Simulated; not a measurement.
Theory: DFT PBE, scalar-relativistic, plane waves, PAW. All cells share a 420 eV cutoff and Γ-centred k meshes spaced at most about 0.3 Å⁻¹ (about 0.25 or finer for metals, 2π included). No spin polarisation.

These are static total energies at zero pressure.

Two relaxed structures of Na₂Hf₂Cd:

A.

```
Na Hf Cd
1.0
    -1.57603    1.57603   12.98881
     1.57603   -1.57603   12.98881
     1.57603    1.57603  -12.98881
Na Hf Cd
2 2 1
Direct
  0.09859 0.09859 0.00000
  0.90141 0.90141 0.00000
  0.71146 0.71146 0.00000
  0.28854 0.28854 0.00000
  0.50000 0.50000 0.00000
```

B.

```
Na Hf Cd
1.0
     2.33552   -8.92888    0.00000
     2.33552    8.92888    0.00000
     0.00000    0.00000    3.02371
Na Hf Cd
2 2 1
Direct
  0.19606 0.80394 0.00000
  0.80394 0.19606 0.00000
  0.41994 0.58006 0.50000
  0.58006 0.41994 0.50000
  0.00000 0.00000 0.00000
```

**Question.** Which is lower in energy, and by how much?

**Answer.** A is lower, by 0.34 eV/atom. A has space group I4/mmm (No. 139), 25.8 Å³/atom and no gap on its mesh; B has space group Cmmm (No. 65), 25.2 Å³/atom and no gap. Counting all near atoms (those within 1.25 times the shortest distance at each site; a plus sign parts nearer from farther groups), A has Na 12, Hf 8+4, Cd 12 and B has Na 4+5, Hf 7+4, Cd 10+2. Even the lower one lies +0.12 eV/atom against the reference forms of the elements (uncorrected), so neither is stable at this level. In A, Na has 4 Na at 3.15 Å, 4 Cd at 3.40 Å and 4 Hf at 3.68 Å; around Hf lie 8 Hf at 3.00–3.15 Å and 4 Na at 3.68 Å; Cd is surrounded by 4 Cd at 3.15 Å and 8 Na at 3.40 Å. In B, around Na lie 4 Na at 3.02–3.03 Å, 4 Hf at 3.47 Å and 1 Cd at 3.50 Å; Hf has 3 Hf at 2.86–3.02 Å, 4 Cd at 3.13 Å and 4 Na at 3.47 Å; Cd is surrounded by 2 Cd at 3.02 Å, 8 Hf at 3.13 Å and 2 Na at 3.50 Å. Both come from invented guesses.

Spin–orbit coupling, which can matter for Hf, is left out. Cells relaxed within their symmetry can be saddle points.
